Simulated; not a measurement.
**Polymorphs of CaTa2**

These are results of DFT PBE, scalar-relativistic, plane waves, PAW, not measurements. All cells share a 420 eV cutoff and Γ-centred k meshes spaced at most about 0.3 Å⁻¹ (about 0.25 or finer for metals, 2π included). No spin polarisation.

The zero of energy is the elements' standard structures at the same level; no fitted shifts are applied.

Temperature and zero-point effects are left out. The comparison covers the computed candidates alone. Spin–orbit coupling, which can matter for Ta, is left out.

Invented guesses were relaxed alike, and ends that match in structure were merged. ΔE counts from the first row. Coordination counts all near atoms (those within 1.25 times the shortest distance at each site; a plus sign parts nearer from farther groups). The ends were matched against large subsets of the Crystallography Open Database and the Materials Project, so a missing match doesn't prove that a structure is unreported.

```csv
#,reached from,type and space group,atoms,Å³/atom,coordination,ΔE (meV/atom),gap on mesh (eV),in databases
1,MgHg2 type (I4/mmm),"MoSi2 (C11b), I4/mmm (No. 139)",3,23.5,"Ca 14, Ta 4+1",0,0.00,no match
2,cubic Laves (C15) type (Fd-3m),"cubic Laves (C15), Fd-3m (No. 227)",6,23.0,"Ca 16, Ta 6+6",47,0.00,no match
3,AlB2 type (P6/mmm),P6/mmm (No. 191),3,21.5,"Ca 14, Ta 11",141,0.00,no match
4,2H molybdenite type (P6_3/mmc),P6_3/mmc (No. 194),6,23.5,"Ca 12, Ta 3+6",199,0.00,no match
5,random cell,P4/mmm (No. 123),3,27.5,"Ca 12, Ta 4",469,0.00,no match
```

The lowest: Space group I4/mmm (No. 139), tetragonal, a = 3.544 Å, c = 11.249 Å. Ca has 10 Ta at 3.33–3.40 Å and 4 Ca at 3.54 Å; around Ta lie 4 Ta at 2.71 Å, 5 Ca at 3.33–3.40 Å and 4 Ta at 3.54 Å. Its energy over the elements is +0.51 eV/atom. It can't be a ground state, since the elements alone are lower. An observed structure of this formula, if there is one, may be missing.

```
CELL_PARAMETERS angstrom
-1.77181 1.77181 5.62428
1.77181 -1.77181 5.62428
1.77181 1.77181 -5.62428
ATOMIC_POSITIONS crystal
Ca 0.00000 0.00000 0.00000
Ta 0.29634 0.29634 0.00000
Ta 0.70366 0.70366 0.00000
```

The second: Space group Fd-3m (No. 227), cubic, a = 8.201 Å. Around Ca lie 12 Ta at 3.40 Å and 4 Ca at 3.55 Å; around Ta lie 6 Ta at 2.90 Å and 6 Ca at 3.40 Å. Counting all near atoms, the first has Ca 14, Ta 4+1 and the second has Ca 16, Ta 6+6. Cells relaxed within their symmetry can be saddle points.

```
CELL_PARAMETERS angstrom
0.00000 4.10064 4.10064
4.10064 0.00000 4.10064
4.10064 4.10064 0.00000
ATOMIC_POSITIONS crystal
Ca 0.00000 0.00000 0.00000
Ca 0.25000 0.25000 0.25000
Ta 0.62500 0.62500 0.62500
Ta 0.12500 0.62500 0.62500
Ta 0.62500 0.62500 0.12500
Ta 0.62500 0.12500 0.62500
```

Some structure types and database cells were kept out of the candidates from the start, so a known form may be missing.
